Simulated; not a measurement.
A generator proposed this cell of Be₃ZnTe₄.

```
Be Zn Te
1.0
     3.95261    0.00000    0.00000
     0.00000    3.95261    0.00000
     0.00000    0.00000   11.17966
Be Zn Te
3 1 4
Direct
  0.00000 0.00000 0.25000
  0.00000 0.00000 0.75000
  0.50000 0.50000 0.00000
  0.50000 0.50000 0.50000
  0.50000 0.00000 0.37500
  0.00000 0.50000 0.62500
  0.50000 0.00000 0.87500
  0.00000 0.50000 0.12500
```

Computed with DFT PBE, scalar-relativistic, plane waves, PAW. Settings: cutoff 420 eV, Γ-centred mesh 4×4×2 on the computed 8-atom cell, Gaussian smearing of 0.10 eV; no spin polarisation.

Formation energies are uncorrected and refer to the elements' standard structures at the same level.

Question: How far from equilibrium is it?

Answer: The pressure is 8.5 GPa (the mean over three directions, positive in compression), the largest force is 2.19 eV/Å, and the energy is −0.25 eV/atom against the elements. The shortest distance is 2.42 Å.

Question: Is it a good guess?

Answer: A fair one: relaxing gains about 0.12 eV/atom in 10 ionic steps and ends at −0.370 eV/atom on the finer mesh. The symmetry stays P-4m2 (No. 115). The volume per atom grows by 11.4 %, from 21.8 to 24.3 Å³. The shortest distance goes from 2.42 Å (Be–Te and Zn–Te) to 2.46 Å (Be–Te). Conventional cell: a = 4.085 Å, c = 11.657 Å. Be on a site of symmetry 2mm is surrounded by 4 Te at 2.46–2.48 Å; Zn has 4 Te at 2.63 Å; Te on its first site is surrounded by 2 Be at 2.46 Å and 2 Zn at 2.63 Å; 2 more sites not described.

The last run used an 8×8×4 mesh (in the run's order of axes) for its 8-atom cell and Gaussian smearing of 0.02 eV. These runs have no spin–orbit coupling, which can matter for Te. The reference form of Te is held partly by dispersion forces, which this level lacks. The relaxation can't lower the symmetry of the start, and the grade says only how near the guess is to its own end. Symmetry constrained the relaxation, so the result can be a saddle point.

Wall-clock times with 8 atoms in the input, where recorded: PBE single point, 4.3 s; PBE cell relaxation (2 runs), 28 s to 2 min each. They ran on one thread of Intel Xeon 6975P-C (Granite Rapids). Launch command: `dft run input.yaml --threads 1 --pin off --max-ram 2560MiB --backend cpu --events-out ev --progress --plain --runs-dir out`. The times give a sense of scale, and aren't a controlled comparison. The hosts were shared with other jobs. The program was a development build.
